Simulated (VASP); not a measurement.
Here is a VASP 6.6.1 calculation.

File POSCAR:

```
In2SbAs
1.0
    4.4824182406      0.0138954965      0.0000000000
    0.0138954965      4.4824182406      0.0000000000
    0.0000000000      0.0000000000      6.3331213927
As In Sb
1 2 1
Direct
    0.0000000000      0.0000000000      0.0000000000
    0.0000000000      0.5000000000      0.7668656609
    0.5000000000      0.0000000000      0.2331343391
    0.5000000000      0.5000000000      0.5000000000
```

INCAR.step1

```
SYSTEM = In2SbAs
PREC = Accurate ; ENCUT = 520
ISMEAR = -1 ; SIGMA = 0.02
LREAL = .False. ; LASPH = .True.
NELM = 100 ; NBANDS = 26
GGA = PE ; ALGO = Normal
EDIFF = 1E-4 ; LWAVE = .True.
LCHARG = .False.
```

Contents of INCAR.step2:

```
SYSTEM = In2SbAs
PREC = Accurate ; ENCUT = 520
EDIFF = 1E-7 ; ISMEAR = -1
SIGMA = 0.02 ; LREAL = .False.
LASPH = .True. ; NELM = 100
ALGO = Normal ; ISIF = 2
LWAVE = .False. ; LCHARG = .False.
METAGGA = R2SCAN ; LMIXTAU = .True.
NBANDS = 26 ; ISTART = 1
```

Contents of KPOINTS:

```
Automatic mesh
0
Gamma
  6 6 4
  0 0 0
```

Potentials or basis: VASP PAW PBE potentials, release 64 (As, In_d, Sb).

Launch:

```sh
$ cat potpaw_PBE.64/As/POTCAR potpaw_PBE.64/In_d/POTCAR potpaw_PBE.64/Sb/POTCAR > POTCAR
$ cp INCAR.step1 INCAR
$ mpirun -np 1 vasp_std > vasp.out
$ cp INCAR.step2 INCAR
$ mpirun -np 1 vasp_std > vasp.out
```

Task: Estimate the band gap on the k mesh.

Result: 0.03 eV, direct.

Task: What does it give for the pressure?

Result: 0.0 GPa.

Stress tensor (GPa, compression positive):
```
 0.00 -0.09  0.00
-0.09  0.00  0.00
 0.00  0.00  0.00
```

Caveat: the PAW data sets were made with another functional, which shifts forces and pressure a little; spin-orbit coupling is left out, which moves the levels of the heavy elements.

Timing: the r2SCAN single point behind this (4 atoms in its input) took 5.7 min of wall time on one MPI rank of Intel Xeon Platinum 8488C (Sapphire Rapids). The host was shared with other jobs, which can slow a run.
